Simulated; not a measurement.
The calculation used an electronic-structure code, DFT PBE, scalar-relativistic, plane waves, PAW. Cutoff 420 eV, Γ-centred meshes of about 0.25 Å⁻¹ or finer for metals and 0.3 Å⁻¹ for insulators (2π included), Gaussian smearing. No spin polarisation.

All energies are static (0 K, no zero-point motion).

Compare these two cells of Be₂ZnSO₃, each relaxed at this level.

A. Space group Cm (No. 8), monoclinic, a = 11.715 Å, b = 2.758 Å, c = 4.742 Å, β = 106.8°. Be on its first site is surrounded by 1 O at 1.56 Å, 2 O at 1.66 Å and 1 S at 2.27 Å; Be on its second site has 2 O at 1.61 Å and 2 O at 1.77 Å; Zn is surrounded by 3 O at 1.95–1.96 Å and 1 S at 2.34 Å; around S lie 1 Be at 2.27 Å, 1 Zn at 2.34 Å and 2 O at 2.42 Å; O on its first site is surrounded by 2 Be at 1.66 Å, 1 Be at 1.77 Å and 1 Zn at 1.95 Å; 2 more sites not described.

B. Space group P3m1 (No. 156), trigonal, a = 2.738 Å, c = 11.000 Å. Around Be on its first site lie 4 O at 1.65–1.69 Å; Be on its second site is surrounded by 4 O at 1.65–1.71 Å; around Zn lies 1 O at 2.11 Å; S is surrounded by 1 O at 1.52 Å; O on its first site has 1 S at 1.52 Å and 1 Be at 1.69 Å; 2 more sites not described.

Question: Which is lower in energy, and by how much?

Answer: B is lower, by 92 meV/atom. A has space group Cm (No. 8), 10.5 Å³/atom and no gap on its mesh; B has space group P3m1 (No. 156), 10.2 Å³/atom and no gap. The shortest distance is 1.56 Å (Be–O) in A and 1.52 Å (S–O) in B. Both come from trial cells of a structure search, whose lowest cell (Cm, 14.0 Å³/atom) lies 44 meV/atom below the lower of the two.

No dispersion correction is applied, so the spacing and binding between layers, chains or molecules are poorly described (P3m1), and this can change margins and order among such cells. Trial moments fell under 0.15 μB along the way in Cm and P3m1; another start might hold them. With atoms moved at random, B came back. A had no clear such test and can be a saddle point. Some structure types and database cells were kept out of the candidates from the start, so a known form may be missing.

Wall-clock times with 7 atoms in the input, where recorded: PBE single point (4 runs), 13 to 39 s each; PBE cell relaxation (3 runs), 61 s to 5.1 min each. They ran on one thread of Intel Xeon 6975P-C (Granite Rapids). Launch command: `dft run input.yaml --threads 1 --pin off --max-ram 2560MiB --backend cpu --events-out ev --progress --plain --runs-dir out`. Each time covers all that its run computed. The hosts were shared, so the times are rough. The program was a development build.
